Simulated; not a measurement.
Structures of Fe₂F₃: which is lowest?

Plane-wave DFT with scalar-relativistic PAW potentials, cutoff 420 eV, Γ-centred meshes chosen by cell and gap, Gaussian smearing with energies taken to zero width. Every cell was relaxed (cell and atoms) in a run of its own, within the symmetry of its start. Functional: PBE.

Relaxed structures (starts from databases or built by putting these elements on another compound's sites):
A. Pn-3m, 10 atoms in the computed cell, a = 5.020 Å; sites (symmetry × multiplicity) Fe .-3m × 4, F -42.m × 6; start: built
B. P-3m1, 5 atoms in the computed cell, a = 3.590 Å, c = 5.098 Å; sites (symmetry × multiplicity) Fe 3m. × 2, F -3m. × 1 + 3m. × 2; start: built

Question: Rank them by energy. Could pressure change the order?

Answer:
| structure | group | E − E(lowest) (meV/atom) | V (Å³/atom) | gap on mesh (eV) |
| --- | --- | --- | --- | --- |
| B | P-3m1 | 0.0 | 11.38 | 0.00 |
| A | Pn-3m | 56 | 12.65 | 0.00 |

B is lowest, 56 meV/atom under A. The lowest is also the densest of these, so pressure wouldn't bring one of the others in at first order. Other structures may lie lower than all of these, and vibrations aren't counted.

Moments started parallel, and an antiferromagnetic order may lie lower. Magnetic cells started from one order each; another order can shift an energy by tens of meV per atom.

Time and hardware: of two timed runs behind this (PBE cell relaxation; inputs of 5 to 10 atoms), the shorter needed 2.8 min of wall time and the longer 5 min, on one thread of Intel Xeon 6975P-C (Granite Rapids) or Intel Xeon Platinum 8488C (Sapphire Rapids). The hosts were shared, so the times are rough. The program was a development build.
